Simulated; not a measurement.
Single point with PBE, no spin polarisation. Cutoff 420 eV, PAW datasets, 3×3×3 (shifted by 0.5, 0, 0.5 steps) k mesh, fermi-dirac filling (width 0.1 eV).

Computed maps in the lattice plane spanned by a (left to right, 5.95 Å, 18 points from zero) and b (bottom to top, 7.04 Å, 21 points from zero), 86° apart, at height 0.508 along c. The fields are smooth PAW ones with compensation charges, not the true ones near nuclei.

Valence density. Digits on a logarithmic scale: 0 up to 0.03 e/Å³, each further digit a factor of 1.6, 9 from 1.3 e/Å³ up:
```
999985323456654458
999996422334333368
999996433344322358
999985334555533346
688764346777653235
455543357888865323
233322357866875322
222222357866875322
344322356888875323
676543235677764334
899864223455543346
999985322333322358
999996321122222369
999986322233322358
999975323455543347
678754334678865345
455443246899986433
333322246999997533
444332246999998543
666543235899997545
899864334689876456
```

**Question.** The cell is TlCrS₂. Which atoms lie within 0.2 Å of this plane, and where (fractions of a and b)?

**Answer.** Tl at (0.08, 0.37), Tl at (0.09, 0.89), Tl at (0.62, 0.12), S at (0.59, 0.64). The whole cell:
```yaml
crystal:
  lattice:
    - [5.05552, 3.13415, 0.03886]
    - [-3.33132, 6.20070, 0.06063]
    - [-1.66660, 1.10520, 7.42801]
  atoms:
    - { symbol: Tl, position: [0.08371, 0.37208, 0.50844] }
    - { symbol: Tl, position: [0.09114, 0.89017, 0.51278] }
    - { symbol: Tl, position: [0.61850, 0.11997, 0.48188] }
    - { symbol: S, position: [0.58627, 0.63927, 0.51516] }
    - { symbol: S, position: [0.21843, 0.20955, 0.15493] }
    - { symbol: S, position: [0.19933, 0.72049, 0.17686] }
    - { symbol: S, position: [0.66360, 0.47641, 0.17118] }
    - { symbol: S, position: [0.71040, 0.93602, 0.19526] }
    - { symbol: Cr, position: [0.02957, 0.00122, 0.00875] }
    - { symbol: Cr, position: [0.00976, 0.51830, 0.99717] }
    - { symbol: Cr, position: [0.47244, 0.25744, 0.01488] }
    - { symbol: Cr, position: [0.52176, 0.76379, 0.99577] }
    - { symbol: S, position: [0.32795, 0.04127, 0.84909] }
    - { symbol: Tl, position: [0.29147, 0.52954, 0.82164] }
    - { symbol: S, position: [0.77055, 0.27675, 0.83348] }
    - { symbol: S, position: [0.82527, 0.79135, 0.83862] }
```

Origin: a cell with a point defect, so it need not be a known compound. Caveats: no spin polarisation, so a magnetic state may lie lower; the k mesh is coarse if the cell is a metal; atoms or cell far from equilibrium.

Time and hardware: the run behind this (16 atoms in its input) took 1.7 min (wall time) on 2 threads (processor not recorded). The program was a development build.
